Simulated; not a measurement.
# Bi, beta-Sn type: geometry optimisation

Level of theory: DFT, LDA (PW92), plane waves (420 eV) with PAW, scalar-relativistic. (PAW data from PBE, frozen cores regenerated.)

k-point mesh 11×11×7, Fermi-Dirac smearing 0.1 eV, no spin polarisation. Cell and atoms relax.

Starting structure:

```cif
data_structure
_symmetry_space_group_name_H-M 'P 1'
_symmetry_Int_Tables_number 1
_cell_length_a 4.7429
_cell_length_b 4.7429
_cell_length_c 4.7429
_cell_angle_alpha 97.454
_cell_angle_beta 97.454
_cell_angle_gamma 137.779
_cell_volume 66.88
loop_
_atom_site_label
_atom_site_type_symbol
_atom_site_fract_x
_atom_site_fract_y
_atom_site_fract_z
_atom_site_occupancy
Bi1 Bi 0.00000 0.00000 0.00000 1
Bi2 Bi 0.75000 0.25000 0.50000 1
```

Question: What cell does the relaxation end in?

Answer: C2/c with a = 3.292 Å, b = 8.798 Å, c = 4.607 Å, β = 108.83°; 31.58 Å³ per atom against 33.44 at the start (-5.6 %).

The cell has left the beta-Sn structure type; it ends in C2/c.

Question: How much energy does the relaxation gain?

Answer: 21.1 meV per atom.

The k-point mesh keeps fewer symmetry operations than the starting structure has, so the cell can leave it.

Time and hardware: the run behind this (2 atoms in its input) took 12 s of wall time on 2 threads of AMD EPYC 9R45 (Zen 5). The host was shared, so the time is rough. The program was a development build.
